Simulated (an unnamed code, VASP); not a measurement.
# Hg: VASP beside the unnamed code

```
Hg
1.0
    -1.79341    1.79341    1.79341
     1.79341   -1.79341    1.79341
     1.79341    1.79341   -1.79341
Hg
1
Cartesian
  0.0000 0.0000 0.0000
```

The cell was built by a generator and needn't be a form met in nature.

Alike in both runs: task relaxation of cell and atoms; functional revPBE; k mesh 12 × 12 × 12; occupations fermi-dirac, width 0.1 eV; no spin polarisation.

|  | VASP | unnamed code |
| --- | --- | --- |
| version | VASP 6.6.1 | unnamed code |
| potentials or method | VASP PAW PBE potentials, release 64 (Hg) | plane waves (420 eV) with PAW, scalar-relativistic |
| plane-wave cutoff (eV) | 600 | 420 |
| valence electrons in the cell | 12 | 20 |

The unnamed code gave:

| Item | Value |
| --- | --- |
| gap on the k mesh at the Fermi level, each at its own relaxed structure (eV) | 4.27 |
| relaxed volume (Å³/atom) | 110.17 |
| relaxed cell length with the largest relative difference (Å) | 5.231 |
| energy change over the relaxation (meV/atom) | -301 |

Task: What did VASP give for the same quantities?

Result: gap on the k mesh at the Fermi level, each at its own relaxed structure (eV): 3.85; relaxed volume (Å³/atom): 88.05; relaxed cell length with the largest relative difference (Å): 4.854; energy change over the relaxation (meV/atom): -251.

One of these differences is far larger than is usual between the two programs; its cause wasn't traced. The two sets of potentials don't hold the same shells in valence.

Caveats: the volume moved by over 15 % (VASP); the PAW data sets were made with another functional, which shifts forces and pressure a little (VASP); spin-orbit coupling is left out, which moves the levels of the heavy elements. A k mesh can miss the band edges.

Cost of the runs:

|  | VASP | unnamed code |
| --- | --- | --- |
| wall time | not given | 36 s |
| run on | 1 core | 2 threads |
| processor | AMD EPYC 9R45 (Zen 5) | Arm Neoverse V1 |
| launch command | `mpirun -np 1 vasp_std > vasp.out` | not recorded |

Each run was timed once on a host shared with other jobs, which can slow it. The unnamed code's time covers its whole relaxation, of 30 steps. The unnamed code was a development build. These times show the scale of the cost.
